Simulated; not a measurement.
This MgPbBr₃ structure is the end of a relaxation. The cell was found from a structure generator's guess, not taken from experiment.

The calculation used an electronic-structure code, DFT PBE, scalar-relativistic, plane waves, PAW. Cutoff 420 eV, Γ-centred mesh, Gaussian smearing, no spin polarisation.

```cif
data_structure
_symmetry_space_group_name_H-M 'P 1'
_symmetry_Int_Tables_number 1
_cell_length_a 6.3504
_cell_length_b 6.3504
_cell_length_c 5.6713
_cell_angle_alpha 90.000
_cell_angle_beta 90.000
_cell_angle_gamma 120.000
_cell_volume 198.07
loop_
_atom_site_label
_atom_site_type_symbol
_atom_site_fract_x
_atom_site_fract_y
_atom_site_fract_z
_atom_site_occupancy
Mg1 Mg 0.00000 0.00000 0.00000 1
Pb1 Pb 0.00000 0.00000 0.50000 1
Br1 Br 0.50000 0.00000 0.00000 1
Br2 Br 0.00000 0.50000 0.00000 1
Br3 Br 0.50000 0.50000 0.00000 1
```

Formation energies are uncorrected and refer to the elements' standard structures at the same level. The references include crystalline Br.

Task: Find its symmetry and describe it.

Result: P6/mmm (No. 191). Conventional cell: a = 6.350 Å, c = 5.671 Å. Mg is surrounded by 2 Pb at 2.84 Å and 6 Br at 3.18 Å; Pb has 2 Mg at 2.84 Å; around Br lie 2 Mg at 3.18 Å and 4 Br at 3.18 Å.

Task: How far does it lie from the elements in energy?

Result: −0.01 eV/atom. The formation energy is too near zero to say whether this cell lies below the elements.

Task: Is it a metal?

Result: Yes, bands cross the Fermi level on the 6×6×8 mesh.

The last run used a 6×6×8 mesh (in the run's order of axes) for its 5-atom cell and Gaussian smearing of 0.10 eV. The k mesh leaves some 4 meV/atom of noise in the energy of each metallic cell. These runs have no spin–orbit coupling, which can matter for Pb. An odd number of electrons in the primitive cell allows no gap without spin; a larger cell or a magnetic state could open one. The cell is a metal run without spin; a magnetic state may lie lower. The reference form of Br is held partly by dispersion forces, which this level lacks. Symmetry constrained the relaxation, so the result can be a saddle point. Another cell of MgPbBr3 relaxed alike, in P4mm, lies 0.82 eV/atom lower, so this cell isn't the stable form at this level.

Wall times with 5 atoms in the input, where recorded: PBE single point, 4.1 s; PBE cell relaxation (3 runs), 25 s to 2.6 min each. They ran on one thread of Intel Xeon Platinum 8488C (Sapphire Rapids). Launch command: `dft run input.yaml --threads 1 --pin off --max-ram 2560MiB --backend cpu --events-out ev --progress --plain --runs-dir out`. Each time covers all that its run computed. The hosts were shared, so the times are rough. The program was a development build.
